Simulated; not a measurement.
The system is RhO2.

```
Rh O
1.0
     0.00000    2.39676    2.39676
     2.39676    0.00000    2.39676
     2.39676    2.39676    0.00000
Rh O
1 2
Direct
  0.00000 0.00000 0.00000
  0.25000 0.25000 0.25000
  0.75000 0.75000 0.75000
```

The cell comes from a database or a generator and needn't be the stable form of this composition.

| Property | Result |
| --- | --- |
| Program | unnamed code |
| Task | relaxation of cell and atoms |
| Functional | revPBE |
| Potentials or basis | built-in PAW |
| Cutoff | 420 eV (not typed: the program's choice for these potentials) |
| k mesh | 10 × 10 × 10 |
| Occupations | fermi-dirac, width 0.05 eV |
| Spin | no spin polarisation |

At the start: volume 9.18 Å³/atom.

**Question.** Where does the relaxation end?

**Answer.** It ends after 8 steps and the volume is 10.03 Å³/atom (+9.3 %); space group Fm-3m (No. 225, to 0.05 Å).

The path:
```
step  energy change (eV)  largest force (eV/Å)  volume (Å³)
   1              0.0000                0.0000        27.54
   2             -0.1643                0.0000        29.44
   3             -0.1695                0.0000        29.89
   4             -0.1693                0.0000        29.96
   5             -0.1887                0.0000        29.96
   6             -0.1885                0.0000        30.08
   7             -0.1885                0.0000        30.09
   8             -0.1892                0.0000        30.09
```

Final structure:
```
Rh O
1.0
     0.00000    2.46870    2.46870
     2.46870    0.00000    2.46870
     2.46870    2.46870    0.00000
Rh O
1 2
Direct
  0.00000 0.00000 0.00000
  0.25000 0.25000 0.25000
  0.75000 0.75000 0.75000
```

Caveat: the plane-wave basis is chosen anew once the cell has moved, so the energies of steps on either side of that aren't comparable; the pressure holds a Pulay correction of +0.8 GPa for the finite cutoff; an odd number of electrons without spin polarisation forces a metal; a magnetic or distorted state may lie lower; the PAW data sets come from PBE, with cores solved anew for the run's functional, which leaves a small shift of forces and pressure.

The revPBE cell relaxation behind this (3 atoms in its input) took 5.9 s of wall time on 2 threads of Arm Neoverse V2, with a peak memory of 0.31 GiB. Launch command: `dft run input.yaml --threads 2 --pin off --max-ram 5632MiB --backend cpu --events-out ev --progress --plain --runs-dir out`. The host was shared with other jobs. The program was a development build.
